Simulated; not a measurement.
input.yaml

```yaml
crystal:
  lattice:
    - [5.2508219651, 0.0, 0.0]
    - [-2.6254109825, 4.5473452125, 0.0]
    - [0.0, 0.0, 17.3327210266]
  atoms:
    - { symbol: Rb, position: [0.0, 1.0, 0.0] }
    - { symbol: Rb, position: [0.0, 1.0, 0.5] }
    - { symbol: Rb, position: [0.3333333333, 0.6666666667, 0.25] }
    - { symbol: Rb, position: [0.6666666667, 0.3333333333, 0.75] }
hamiltonian:
  xc: revpbe
  pseudopotentials:
    kind: paw
    paw:
      Rb: "pseudopotentials/Rb.paw"
basis:
  ecutwfc: 420
  fft_grid_basis: typed
kpoints:
  mp_grid: { grid: [8, 8, 2], shift: [0, 0, 0] }
magnetization:
  spin_polarized: false
scf:
  occupations: { method: fermi_dirac, width: 0.1 }
  lower_state_search: "off"
output:
  stress: true
```

Output

```
Engine: dft, aarch64-unknown-linux-gnu
Pseudopotentials: kind: paw
Pseudopotential: Rb, paw, valence charge 9, recommended cutoff 420 eV (normal) 
Functional definition: revPBE
  parameter kappa = 1.245
  parameter beta = 0.06672455060314922
  exchange = pbe_x(kappa = kappa, mu = beta*pi^2/3)
  correlation = pbe_c(beta = beta)
Crystal: 4 atoms, lattice volume = 413.859 Å³
Basis set: ecut = 420 eV, 8103 PW (Γ)
Bands: 22, of which v1, the nominal top of the filled ones, is band 18 counted from 1 (17 counted from 0)
Symmetry: 24 space group operations
Space group: P63/mmc (ITA 194), of the structure as read, at distance tolerance 7.5e-5 Å
k-points: 20 of 128
Non-local potential: Rb, projectors of the file, l = 0: 3, l = 1: 2, l = 2: 2
PAW form: soft (Blöchl's): semilocal exchange-correlation on the pseudo side does not see the compensation charge
PAW frozen core: Rb, regenerated for the run's functional, and the local potential with it (the file was generated under x = pbe(κ = 0.804, μ = 0.2195149727645171), c = pbe(β = 0.06672455060314922))
PAW one-centre angular grid: Rb, 110 points (default); XC on 64 Gauss nodes
Initial density: superposition of atomic densities (neutral atoms: chi_scale 0, normalization atom), corrected by the library's trained network
Initial wavefunctions: pseudopotential atomic-orbital guess
Functional: x = revpbe(κ = 1.245, μ = 0.2195149727645171), c = pbe(β = 0.06672455060314922)
SCF iter   1: F=—  HF=-13088.839901 eV  |F-HF|=—  |Δ(HF+E_count)|=         —  Δρ=7.15e-4  dr2=1.85e-3  ethr=1.77e-3  ⟨swp⟩=7.8  Hψ=2095  notcnv=0
SCF iter   2: F=—  HF=-13088.841406 eV  |F-HF|=—  |Δ(HF+E_count)|=   1.51e-3  Δρ=5.35e-4  dr2=9.31e-4  ethr=5.14e-6  ⟨swp⟩=3.1  Hψ=1172  notcnv=0
SCF iter   3: F=—  HF=-13088.842177 eV  |F-HF|=—  |Δ(HF+E_count)|=   7.72e-4  Δρ=1.80e-4  dr2=1.19e-4  ethr=2.59e-6  ⟨swp⟩=2.3  Hψ=583  notcnv=0
SCF iter   4: F=—  HF=-13088.842212 eV  |F-HF|=—  |Δ(HF+E_count)|=   3.47e-5  Δρ=1.28e-4  dr2=7.13e-5  ethr=3.31e-7  ⟨swp⟩=1.3  Hψ=450  notcnv=0
SCF iter   5: F=—  HF=-13088.842338 eV  |F-HF|=—  |Δ(HF+E_count)|=   1.26e-4  Δρ=2.62e-5  dr2=8.59e-6  ethr=1.98e-7  ⟨swp⟩=1.9  Hψ=485  notcnv=0
SCF iter   6: F=—  HF=-13088.842340 eV  |F-HF|=—  |Δ(HF+E_count)|=   2.08e-6  Δρ=1.59e-5  dr2=1.07e-6  ethr=2.39e-8  ⟨swp⟩=1.9  Hψ=490  notcnv=0
SCF iter   7: F=—  HF=-13088.842340 eV  |F-HF|=—  |Δ(HF+E_count)|=   2.72e-7  Δρ=4.47e-6  dr2=1.39e-7  ethr=2.96e-9  ⟨swp⟩=2.0  Hψ=511  notcnv=0
SCF iter   8: F=-13088.842340 eV  HF=-13088.842340 eV  |F-HF|=9.46e-10  |Δ(HF+E_count)|=   4.52e-8  Δρ=3.87e-6  dr2=6.81e-8  ethr=2.78e-10  ⟨swp⟩=4.3  Hψ=1568  notcnv=0
SCF 1 converged in 8 iterations: F = -13088.842340 eV  dr2 = 6.81e-8
SCF converged after 8 iterations
Free energy (F): -13088.842340 eV
Harris-Foulkes:  -13088.842340 eV  (|F-HF|=9.46e-10)
Internal energy: -13088.719335 eV  (E = F + TS)
E sigma→0 (E₀):  -13088.780837 eV
Entropy (-TS):   -0.123006 eV (-30.751 meV/atom)
Fermi energy:    1.533052 eV
--- Per-component energies (eV) ---
  E_band       = -493.666840
  E_kinetic    = 762.807759
  E_local      = -2937.260440  (includes V_loc(G=0)·N_el)
  E_nonlocal   = 690.619763
  E_hartree    = 838.193389
  E_xc         = -518.640922
  E_vxc        = -540.688328  (∫ρ·V_xc dr)
  E_paw        = -10489.108412  (= ΣΔE_a)
  E_vpaw       = -145.536652  (= ΣTr[D̂ρ^β])
  E_aug_tail   = -0.000003  (compensation charges beyond the density's cutoff)
  E_ewald      = -1435.141192
  E_core_change = -0.189277  (= ΣΔE_core)
  E_smearing   = -0.123006  (= −TS)
  E_closure    = 0.000000  (closes the sum)
  Σ components = -13088.842340   (vs F -13088.842340, Δ=0.00e0)
--- Stress (GPa, compression-positive) ---
       -0.060009      -0.000000       0.000000
       -0.000000      -0.060009       0.000000
        0.000000       0.000000      -0.107086
  P = ⅓ Tr σ = -0.0757 GPa (-0.757 kbar)
```

Time and hardware: the revPBE equation of state behind this (4 atoms in its input) took 4 s of wall time on 2 threads (processor not recorded). The program was a development build.
